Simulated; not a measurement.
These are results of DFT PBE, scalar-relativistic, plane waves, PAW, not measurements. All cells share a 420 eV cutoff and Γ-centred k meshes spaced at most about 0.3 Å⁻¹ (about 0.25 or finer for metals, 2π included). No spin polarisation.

Each guess is relaxed in cell and atoms at zero pressure, on a coarse mesh first where it starts far from rest and then on a converged one. The steps can't lower the symmetry of the start, but it can rise. Energies are static (0 K, no zero-point motion).

Two unrelaxed guesses for ScGe4:

A.

```cif
data_structure
_symmetry_space_group_name_H-M 'P4/mmm'
_symmetry_Int_Tables_number 123
_cell_length_a 4.4845
_cell_length_b 4.4845
_cell_length_c 4.6381
_cell_angle_alpha 90.000
_cell_angle_beta 90.000
_cell_angle_gamma 90.000
_cell_volume 93.28
loop_
_atom_site_label
_atom_site_type_symbol
_atom_site_symmetry_multiplicity
_atom_site_Wyckoff_symbol
_atom_site_fract_x
_atom_site_fract_y
_atom_site_fract_z
_atom_site_occupancy
Sc1 Sc 1 c 0.50000 0.50000 0.00000 1
Ge1 Ge 2 f 0.00000 0.50000 0.00000 1
Ge2 Ge 1 b 0.00000 0.00000 0.50000 1
Ge3 Ge 1 d 0.50000 0.50000 0.50000 1
```

B.

```cif
data_structure
_symmetry_space_group_name_H-M 'I4/mcm'
_symmetry_Int_Tables_number 140
_cell_length_a 7.7235
_cell_length_b 7.7235
_cell_length_c 6.3728
_cell_angle_alpha 90.000
_cell_angle_beta 90.000
_cell_angle_gamma 90.000
_cell_volume 380.15
loop_
_atom_site_label
_atom_site_type_symbol
_atom_site_symmetry_multiplicity
_atom_site_Wyckoff_symbol
_atom_site_fract_x
_atom_site_fract_y
_atom_site_fract_z
_atom_site_occupancy
Sc1 Sc 4 c 0.00000 0.00000 0.00000 1
Ge1 Ge 16 l 0.85177 0.35177 0.18682 1
```

Question: Where do they end, and which end is lower?

Answer: B ends lower, by 0.47 eV/atom. A: P4/mmm at 18.7 Å³/atom → Pm-3m at 26.5 Å³/atom; B: I4/mcm at 19.0 Å³/atom → I4/mcm at 22.1 Å³/atom. Counting Ge atoms around Sc (those within 1.25 times the shortest such distance or 1.15 times the sum of covalent radii; a plus sign parts nearer from farther groups), the end of A has Sc 6 and the end of B has Sc 8+8. The end of B holds Ge–Ge bonds in all directions (shortest 2.44 Å); in the end of A the shortest Ge–Ge distance is 3.60 Å. End of A. Conventional cell: a = 5.098 Å. Sc is surrounded by 6 Ge at 2.55 Å; around Ge on a site of symmetry 4/mmm lie 2 Sc at 2.55 Å and 12 Ge at 3.60 Å; Ge on a site of symmetry m-3m has 12 Ge at 3.60 Å (long contacts). End of B. Conventional cell: a = 8.289 Å, c = 6.426 Å. Sc is surrounded by 2 Sc at 3.21 Å, 8 Ge at 3.39 Å and 8 Ge at 3.72 Å; Ge is surrounded by 4 Ge at 2.44–2.60 Å and 2 Sc at 3.39 Å.

Ends held by symmetry can be saddle points. Neither end is the lowest form computed: that has space group P4/mmm (No. 123) and lies 0.30 eV/atom below the better end. Even the lowest of the cells shown lies +0.16 eV/atom against the elements. Some types were kept out of the candidates beforehand, so the set may lack a known form.
